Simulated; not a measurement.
An input for a plane-wave PAW code:

```yaml
crystal:
  lattice:
    - [-3.9179620451, 3.9179620451, 9.1759075617]
    - [3.9179620451, -3.9179620451, 9.1759075617]
    - [1.9589810226, 1.9589810226, -4.5879537809]
  atoms:
    - { symbol: Zr, position: [-0.0070424004, 0.0091789824, 0.014710833] }
    - { symbol: Ga, position: [0.2510318875, 0.2772157263, 0.0647393006] }
    - { symbol: Ga, position: [0.3648118483, 0.1191924973, 0.4919315112] }
    - { symbol: Ga, position: [0.1256381673, 0.3494581315, 0.4650286735] }
    - { symbol: Zr, position: [0.0004361737, 0.5159741955, 0.0285264193] }
    - { symbol: Ga, position: [0.2328615837, 0.7440787339, -0.028046752] }
    - { symbol: Ga, position: [0.3754434985, 0.616611817, 0.4855060603] }
    - { symbol: Ga, position: [0.0955495135, 0.8889237652, 0.4703338745] }
    - { symbol: Zr, position: [0.5065899478, 0.0155609387, 0.0382991192] }
    - { symbol: Ga, position: [0.7510845284, 0.2432690986, -0.0195741981] }
    - { symbol: Ga, position: [0.8766927265, 0.1076323309, 0.4860986138] }
    - { symbol: Ga, position: [0.6512325177, 0.3937008431, 0.5558932367] }
    - { symbol: Zr, position: [0.5187738532, 0.4876257461, 0.0148657538] }
    - { symbol: Ga, position: [0.7325934859, 0.7703652848, 0.0086514234] }
    - { symbol: Ga, position: [0.8608504221, 0.6230337018, 0.4933822819] }
    - { symbol: Ga, position: [0.5836215323, 0.8775414505, 0.3999805082] }
basis:
  ecutwfc: 420
  ecutrho_ratio: 4
kpoints:
  mp_grid: { grid: [3, 3, 7] }
hamiltonian:
  xc: pbe
scf:
  occupations: { method: gaussian, width: 0.05 }
output:
  forces: true
  stress: true
  eigenvalues: true
relax:
  f_tol: 0.02
  max_steps: 80
  cell: { stress_tol: 0.2 }
```

Launched as:
```sh
dft run input.yaml --threads 2 --pin off --max-ram 2662MiB --backend cpu --events-out ev --progress --plain --runs-dir out
```

The compound is reported in the structure type of the start.

**Question.** Before reading the output: what should come out?

**Answer.** Final volume 17.61 Å³/atom, energy lowered by 94.9 meV/atom, pressure 0.0 GPa, gap on the mesh zero (metallic) (PBE, scalar-relativistic).

What the program printed, in part:

```
Pseudopotentials: kind: paw
Pseudopotential: Zr, paw, valence charge 12, recommended cutoff 420 eV (normal), Zr.paw
Pseudopotential: Ga, paw, valence charge 13, recommended cutoff 420 eV (normal), Ga.paw
Crystal: 16 atoms, lattice volume = 281.708 Å³
Basis set: ecut = 420 eV, 5497 PW (Γ), exchange–correlation on 144×144×72 points (8 copies of the dense FFT grid, shifted against one another)
Bands: 123, of which v1, the nominal top of the filled ones, is band 102 counted from 1 (101 counted from 0)
Symmetry: 1 space group operations
Space group: P1 (ITA 1), of the structure as read, at distance tolerance 6.6e-5 Å
k-points: 32 of 63 (time reversal used)
Initial density: superposition of atomic densities (neutral atoms: chi_scale 0, normalization atom), corrected by the library's trained network
Initial wavefunctions: pseudopotential atomic-orbital guess
Functional: x = pbe(κ = 0.804, μ = 0.21951), c = pbe(β = 0.06672)
```

```
SCF iter   1: F=—  HF=-62137.736964 eV  |F-HF|=—  |Δ(HF+E_count)|=         —  Δρ=2.33e-3  dr2=1.46e-2  ethr=1.77e-3  ⟨swp⟩=6.0  Hψ=16106  notcnv=0  defer=26
SCF iter   2: F=—  HF=-62137.736705 eV  |F-HF|=—  |Δ(HF+E_count)|=   2.60e-4  Δρ=1.41e-3  dr2=4.78e-3  ethr=7.16e-6  ⟨swp⟩=2.0  Hψ=4672  notcnv=0  defer=133
SCF iter   3: F=—  HF=-62137.736811 eV  |F-HF|=—  |Δ(HF+E_count)|=   1.07e-4  Δρ=3.18e-4  dr2=3.79e-4  ethr=2.34e-6  ⟨swp⟩=2.0  Hψ=4102  notcnv=0  defer=133
SCF iter   4: F=—  HF=-62137.736763 eV  |F-HF|=—  |Δ(HF+E_count)|=   4.84e-5  Δρ=1.35e-4  dr2=4.65e-5  ethr=1.86e-7  ⟨swp⟩=2.0  Hψ=6230  notcnv=0  defer=133
SCF iter   5: F=—  HF=-62137.736914 eV  |F-HF|=—  |Δ(HF+E_count)|=   1.51e-4  Δρ=5.99e-5  dr2=1.09e-5  ethr=2.28e-8  ⟨swp⟩=2.0  Hψ=6229  notcnv=0  defer=133
SCF iter   6: F=—  HF=-62137.736913 eV  |F-HF|=—  |Δ(HF+E_count)|=   1.03e-6  Δρ=1.62e-5  dr2=1.02e-6  ethr=5.35e-9  ⟨swp⟩=2.0  Hψ=6230  notcnv=0  defer=133
SCF iter   7: F=-62137.736913 eV  HF=-62137.736913 eV  |F-HF|=5.58e-8  |Δ(HF+E_count)|=   1.34e-8  Δρ=3.70e-6  dr2=7.80e-8  ethr=4.90e-11  ⟨swp⟩=7.8  Hψ=18275  notcnv=0
SCF 1 converged in 7 iterations: F = -62137.736913 eV  dr2 = 7.80e-8
relax step   1: F+E_penalty+E_count = -62137.73691296 eV  Δ(F+E_penalty+E_count) = +0.000e0 eV  max|allowed force component| = 2.145e0 eV/Å  Δτ_max = 0.0000 Å  P = +2.626 GPa  Ω = 281.708 Å³  (7 SCF iters, dr2 threshold 1.00e-7 eV, accepted)
SCF iter   1: F=—  HF=-62139.153262 eV  |F-HF|=—  |Δ(HF+E_count)|=         —  Δρ=1.11e-2  dr2=1.11e0  ethr=5.39e-4  ⟨swp⟩=2.9  Hψ=14591  notcnv=0
...
SCF 2 converged in 7 iterations: F = -62138.923405 eV  dr2 = 1.47e-6
SCF 3 converged in 7 iterations: F = -62139.248505 eV  dr2 = 3.69e-7
SCF 4 converged in 6 iterations: F = -62139.251519 eV  dr2 = 3.04e-7
SCF 5 converged in 5 iterations: F = -62139.255896 eV  dr2 = 2.99e-7
...
SCF iter   3: F=—  HF=-62139.255933 eV  |F-HF|=—  |Δ(HF+E_count)|=   2.85e-5  Δρ=1.37e-5  dr2=5.13e-8  ethr=1.46e-10  ⟨swp⟩=2.0  Hψ=5686  notcnv=0
SCF iter   4: F=—  HF=-62139.255935 eV  |F-HF|=—  |Δ(HF+E_count)|=   1.60e-6  Δρ=2.57e-6  dr2=8.16e-9  ethr=2.51e-11  ⟨swp⟩=2.0  Hψ=6443  notcnv=0
SCF iter   5: F=-62139.255935 eV  HF=-62139.255935 eV  |F-HF|=9.46e-11  |Δ(HF+E_count)|=   4.60e-8  Δρ=2.19e-7  dr2=1.42e-10  ethr=1.25e-12  ⟨swp⟩=4.3  Hψ=12771  notcnv=0
SCF 6 converged in 5 iterations: F = -62139.255935 eV  dr2 = 1.42e-10
```

```
SCF converged after 5 iterations
Free energy (F): -62139.255935 eV
E sigma→0 (E₀):  -62139.251112 eV
Entropy (-TS):   -0.009645 eV (-0.603 meV/atom)
Fermi energy:    12.475878 eV
--- Per-component energies (eV) ---
  E_band       = -416.648201
  E_kinetic    = 2726.374358
  E_local      = -22817.981917  (includes V_loc(G=0)·N_el)
  E_nonlocal   = 5395.920444
  E_hartree    = 10484.738914
  E_xc         = -1485.914739
  E_vxc        = -1472.724690  (∫ρ·V_xc dr)
  E_paw        = -35659.664340  (= ΣΔE_a)
  E_vpaw       = -5217.714210  (= ΣTr[D̂ρ^β])
  E_aug_tail   = -0.001159  (compensation charges beyond the density's cutoff)
  E_ewald      = -20782.717850
  E_smearing   = -0.009645  (= −TS)
--- Forces (eV/Å), atoms counted from 1 ---
  atom   1  Zr     0.00164788     0.00554919     0.00890737
  atom   2  Ga     0.00221537    -0.00229845    -0.00146022
  atom   3  Ga    -0.00268015    -0.00873717    -0.00167066
  atom   4  Ga    -0.00014164     0.00851361     0.00232432
  atom   5  Zr    -0.00121247     0.00004808     0.00017491
  atom   6  Ga     0.00099493     0.00219098     0.00058856
  atom   7  Ga    -0.01405699    -0.00092439    -0.00257575
  atom   8  Ga     0.00403648     0.00418354     0.00146068
  atom   9  Zr     0.00066008    -0.00361323    -0.00337253
  atom  10  Ga    -0.00030541     0.00269686     0.00246687
  atom  11  Ga     0.00299861    -0.00700396     0.00199323
  atom  12  Ga     0.00545834     0.00499629     0.00222876
  atom  13  Zr     0.00281815     0.00172156    -0.01080923
  atom  14  Ga    -0.00059723    -0.00149288    -0.00288843
  atom  15  Ga    -0.00340940    -0.00418509     0.00126276
  atom  16  Ga     0.00157367    -0.00164475     0.00136906
--- Stress (GPa, compression-positive) ---
        0.038328      -0.007657      -0.113918
       -0.007657      -0.030449       0.086629
       -0.113918       0.086629      -0.047961
  P = ⅓ Tr σ = -0.0134 GPa (-0.134 kbar)
--- Relaxed structure (5 steps of the walk, 5 accepted, 1 SCFs on fresh bases) ---
  F+E_penalty+E_count = -62139.25593496 eV   max|allowed force component| = 1.406e-2 eV/Å   (the final SCF, on the basis selected at the relaxed cell)
  cell:  # Å, volume = 281.8213 Å³
    - [-3.90985, 3.92313, 9.17109]
    - [3.93912, -3.92316, 9.18360]
    - [1.94956, 1.95622, -4.58555]
  atoms:
    - { symbol: Zr, position: [-0.00513, 0.00238, -0.00210] }
    - { symbol: Ga, position: [0.24513, 0.25248, -0.00206] }
    - { symbol: Ga, position: [0.37021, 0.12754, 0.49845] }
    - { symbol: Ga, position: [0.11979, 0.37745, 0.49788] }
    - { symbol: Zr, position: [-0.00499, 0.50241, -0.00193] }
    - { symbol: Ga, position: [0.24490, 0.75242, -0.00200] }
    - { symbol: Ga, position: [0.37013, 0.62797, 0.49904] }
    - { symbol: Ga, position: [0.11990, 0.87742, 0.49798] }
    - { symbol: Zr, position: [0.49509, 0.00245, -0.00186] }
    - { symbol: Ga, position: [0.74480, 0.25232, -0.00195] }
    - { symbol: Ga, position: [0.87031, 0.12742, 0.49869] }
    - { symbol: Ga, position: [0.61983, 0.37736, 0.49774] }
    - { symbol: Zr, position: [0.49499, 0.50249, -0.00211] }
    - { symbol: Ga, position: [0.74506, 0.75243, -0.00200] }
    - { symbol: Ga, position: [0.87009, 0.62742, 0.49821] }
    - { symbol: Ga, position: [0.62007, 0.87741, 0.49836] }
```

Run time: 9.7 min on 2 threads of Arm Neoverse V2, on a shared host, peak memory 1.1 GiB.

Total energies depend on the potentials used, so only differences within one code and one set of settings carry meaning.

The k-mesh is coarse, so small energy differences aren't converged.
